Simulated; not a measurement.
# Orderings of MgTi2N3 on the rock salt lattice

All numbers below come from an electronic-structure code, DFT PBE, scalar-relativistic, plane waves, PAW. Settings: cutoff 420 eV, Γ-centred meshes spaced at most about 0.3 Å⁻¹, and about 0.25 Å⁻¹ or finer for metals (2π included), Gaussian smearing. No spin polarisation.

Temperature and zero-point effects are left out. Each row is a relaxed arrangement of Mg and Ti on shared sites of the rock salt type. The column n gives the unlike atoms among the 12 nearest shared sites, averaged over those sites; energies count from the lowest row.

```csv
row,space group,source,atoms,n (of 12),V (Å³/atom),gap on mesh (eV),ΔE (meV/atom)
1,P-3m1 (No. 164),invented,6,4.00,9.79,0,0.0
2,I4/mmm (No. 139),invented,6,5.33,9.68,0,?
3,Immm (No. 71),invented,6,6.67,9.70,0,7.6
```

The cell of row 2:

```
Mg Ti N
1.0
    -1.51061    1.51061    6.35995
     1.51061   -1.51061    6.35995
     1.51061    1.51061   -6.35995
Mg Ti N
1 2 3
Cartesian
  0.0000 0.0000 0.0000
  0.0000 0.0000 4.3082
  0.0000 0.0000 8.4117
  0.0000 0.0000 10.5552
  0.0000 0.0000 2.1647
  0.0000 0.0000 6.3599
```

**Question.** Take rows 1 and 3 to fix a model with nearest pairs alone, and estimate the missing value.

**Answer.** The slope is (7.6 − 0.0)/(6.67 − 4.00) = 2.85 meV/atom for each unlike neighbour. At n = 5.33 that gives 0.0 + (2.85) × (5.33 − 4.00) = 3.8 meV/atom. The computed value is 32.8 meV/atom, so the model is off by -29.0. Nearest pairs aren't enough here: farther pairs and the strain of relaxing around atoms of unlike size count too.

For metals, differences of a few meV/atom aren't resolved. A magnetic state wasn't ruled out in cells without spin, among them P-3m1, I4/mmm, Immm. Only small cells were tried; in real samples the shared sites are often disordered. Some candidate types were left out of the draw beforehand, so a known form may be missing.
